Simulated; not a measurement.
Computed with DFT PBE, scalar-relativistic, plane waves, PAW. All cells share a 420 eV cutoff and Γ-centred k meshes spaced at most about 0.3 Å⁻¹ (about 0.25 or finer for metals, 2π included). No spin polarisation.

All energies are static (0 K, no zero-point motion).

Two forms of ZnCd4S were relaxed alike.

A.

```yaml
crystal:
  lattice:
    - [5.85792, 0.00000, 0.00000]
    - [-2.92896, 5.07311, 0.00000]
    - [0.00000, 0.00000, 4.77172]
  atoms:
    - { symbol: Zn, position: [0.00000, 0.00000, 0.00000] }
    - { symbol: Cd, position: [0.33333, 0.66667, 0.00000] }
    - { symbol: Cd, position: [0.67188, 0.83594, 0.50000] }
    - { symbol: Cd, position: [0.16406, 0.83594, 0.50000] }
    - { symbol: Cd, position: [0.16406, 0.32812, 0.50000] }
    - { symbol: S, position: [0.66667, 0.33333, 0.00000] }
```

B.

```yaml
crystal:
  lattice:
    - [0.00000, 4.09951, 4.09951]
    - [4.09951, 0.00000, 4.09951]
    - [4.09951, 4.09951, 0.00000]
  atoms:
    - { symbol: Zn, position: [0.50000, 0.50000, 0.50000] }
    - { symbol: Cd, position: [0.87491, 0.87491, 0.37528] }
    - { symbol: Cd, position: [0.87491, 0.37528, 0.87491] }
    - { symbol: Cd, position: [0.87491, 0.87491, 0.87491] }
    - { symbol: Cd, position: [0.37528, 0.87491, 0.87491] }
    - { symbol: S, position: [0.25000, 0.25000, 0.25000] }
```

Task: Which form is favoured at zero pressure, and by what margin per atom?

Result: B is lower, by 8 meV/atom. A has space group P-6m2 (No. 187), 23.6 Å³/atom and no gap on its mesh; B has space group F-43m (No. 216), 23.0 Å³/atom and no gap. The shortest distance is 2.88 Å (Cd–Cd) in A and 2.90 Å (Cd–Cd) in B. Even the lower one lies +0.27 eV/atom against the reference forms of the elements (uncorrected), so neither is stable at this level. In A, around Zn lie 6 Cd at 2.91 Å, 3 Cd at 3.38 Å and 3 S at 3.38 Å; around Cd on a site of symmetry -6m2 lie 6 Cd at 2.94 Å, 3 S at 3.38 Å and 3 Zn at 3.38 Å; around S lie 3 Cd at 3.38 Å, 3 Zn at 3.38 Å and 12 Cd at 3.78 Å; 1 more site not described. In B, Zn is surrounded by 12 Cd at 3.40 Å and 4 S at 3.55 Å; Cd has 6 Cd at 2.90 Å, 3 Zn at 3.40 Å and 3 S at 3.40 Å; around S lie 12 Cd at 3.40 Å and 4 Zn at 3.55 Å. Both come from invented guesses. The lowest form computed isn't among them: it has space group P4/mmm (No. 123), 23.7 Å³/atom and lies 299 meV/atom below the best shown.

For metals, differences of a few meV/atom aren't resolved. Cells relaxed within their symmetry can be saddle points. Some structure types and database cells were kept out of the candidates from the start, so a known form may be missing.
